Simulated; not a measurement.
# Li3LaTe polymorphs, one row open

The calculation used DFT PBE, scalar-relativistic, plane waves, PAW. Settings: cutoff 420 eV, Γ-centred meshes spaced at most about 0.3 Å⁻¹, and about 0.25 Å⁻¹ or finer for metals (2π included), Gaussian smearing. No spin polarisation.

All energies are static (0 K, no zero-point motion). Rows are sorted by volume; energies count from the lowest form computed. Coordination counts La or Li atoms around Te (for each partner element, those within 1.25 times its shortest distance or 1.15 times the sum of covalent radii, where it is the nearest in units of that sum or under 1.3; a plus sign parts groups by distance over the sum of covalent radii). The table shows 5 of 6 forms computed.

```
row                        form    source  atoms  coordination  V (Å³/atom)  gap on mesh (eV)  ΔE (meV/atom)
  1                        P4mm  invented      5          Te 9         24.2                 0             13
  2                        I4mm  invented      5          Te 9         24.5                 0              0
  3  antiperovskite type, Pm-3m  invented      5        Te 6+8         27.1                 0            415
  4                         R3m  invented      5          Te 6         30.3                 0            332
  5                      P4/mmm  invented      5          Te 6         31.0                 0              ?
```

The cell of row 5:

```
Li La Te
1.0
     3.82542    0.00000    0.00000
     0.00000    3.82542    0.00000
     0.00000    0.00000   10.59403
Li La Te
3 1 1
Direct
  0.50000 0.50000 0.24967
  0.50000 0.50000 0.75033
  0.00000 0.00000 0.50000
  0.00000 0.00000 0.00000
  0.50000 0.50000 0.50000
```

Question: How far above the lowest form does the open row lie?

Answer: 0.37 eV/atom, which puts it above row 4 and below row 3. Counting La or Li atoms around Te, row 5 has Te 6 and the lowest form (row 2) has Te 9.

An observed structure of this formula, if there is one, may be missing.

Spin–orbit coupling, which can matter for Te, is left out. Cells relaxed within their symmetry can be saddle points. Some types were kept out of the candidates beforehand, so the set may lack a known form.
